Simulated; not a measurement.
Structure: a free-standing MoSi2N4-type monolayer of TiGe2N4, at its r2SCAN minimum. The sheet's in-plane cell has a = 3.047 Å, b = 3.047 Å (γ = 120.0°), and its outermost atoms lie 7.05 Å apart along the normal. Ti has 6 N at 2.07 Å and 6 Ti at 3.05 Å; N has 1 Ge at 1.86 Å and 3 Ti at 2.07 Å; Ge has 4 N at 1.85–1.86 Å; N has 3 Ge at 1.85 Å.

4 runs of a plane-wave code on this cell differ in the functional (and in the settings that go with it). Levels are in eV from each run's valence top; v1 is the last filled band, c1 the first empty one.

Run A, mean stress 0.0 N/m (compression positive):

| point | v4 | v3 | v2 | v1 | c1 | c2 |
| --- | --- | --- | --- | --- | --- | --- |
| Γ | -2.35 | -1.14 | 0.00 | 0.00 | 1.94 | 1.94 |
| M | -2.76 | -1.98 | -1.10 | -1.08 | 1.12 | 3.14 |
| K | -3.28 | -1.81 | -1.68 | -1.68 | 2.35 | 3.01 |

Run B, mean stress -1.6 N/m (compression positive):

| point | v4 | v3 | v2 | v1 | c1 | c2 |
| --- | --- | --- | --- | --- | --- | --- |
| Γ | -2.41 | -1.18 | 0.00 | 0.00 | 2.81 | 2.81 |
| M | -3.01 | -2.18 | -1.24 | -1.22 | 1.85 | 4.21 |
| K | -3.64 | -2.06 | -1.89 | -1.89 | 3.34 | 4.01 |

Run C, mean stress -1.8 N/m (compression positive):

| point | v4 | v3 | v2 | v1 | c1 | c2 |
| --- | --- | --- | --- | --- | --- | --- |
| Γ | -2.43 | -1.20 | 0.00 | 0.00 | 3.52 | 3.52 |
| M | -3.07 | -2.22 | -1.26 | -1.24 | 2.55 | 4.93 |
| K | -3.70 | -2.10 | -1.92 | -1.92 | 4.07 | 4.74 |

Run D, mean stress +5.5 N/m (compression positive):

| point | v4 | v3 | v2 | v1 | c1 | c2 |
| --- | --- | --- | --- | --- | --- | --- |
| Γ | -2.35 | -1.16 | 0.00 | 0.00 | 1.54 | 1.67 |
| M | -2.66 | -1.95 | -1.07 | -1.03 | 0.81 | 2.83 |
| K | -3.21 | -1.78 | -1.64 | -1.64 | 2.01 | 2.69 |

Problem. Match the runs to PBE, r2SCAN, HSE06, PBE0.

Solution. A is r2SCAN, B is HSE06, C is PBE0, D is PBE. In order of the gap: PBE 0.81, r2SCAN 1.12, HSE06 1.85, PBE0 2.55 eV. The stress vanishes for r2SCAN, which relaxed the cell.

Simulation only: spin-unpolarised, and no claim that this is the phase found in nature.

Spin-orbit coupling is left out.

The stress of a hybrid is loosely converged in these runs.

The meshes of the hybrids are coarse, so their gaps aren't converged to the digits shown.

Wall times with 7 atoms in the input: PBE band structure, 5.7 s; r2SCAN single point, 11 s; PBE relaxation, 30 s; r2SCAN relaxation, 39 s; HSE06 single point, 1.7 min; PBE0 single point, 1.7 min. They ran on 4 threads of Arm Neoverse V2. Launch command: `dft run input.yaml --threads 4 --pin off --max-ram 5529MiB --backend cpu --events-out ev --progress --plain --runs-dir out`. The times give a sense of scale, and aren't a controlled comparison. The hosts were shared, so the times are rough. The program was a development build.
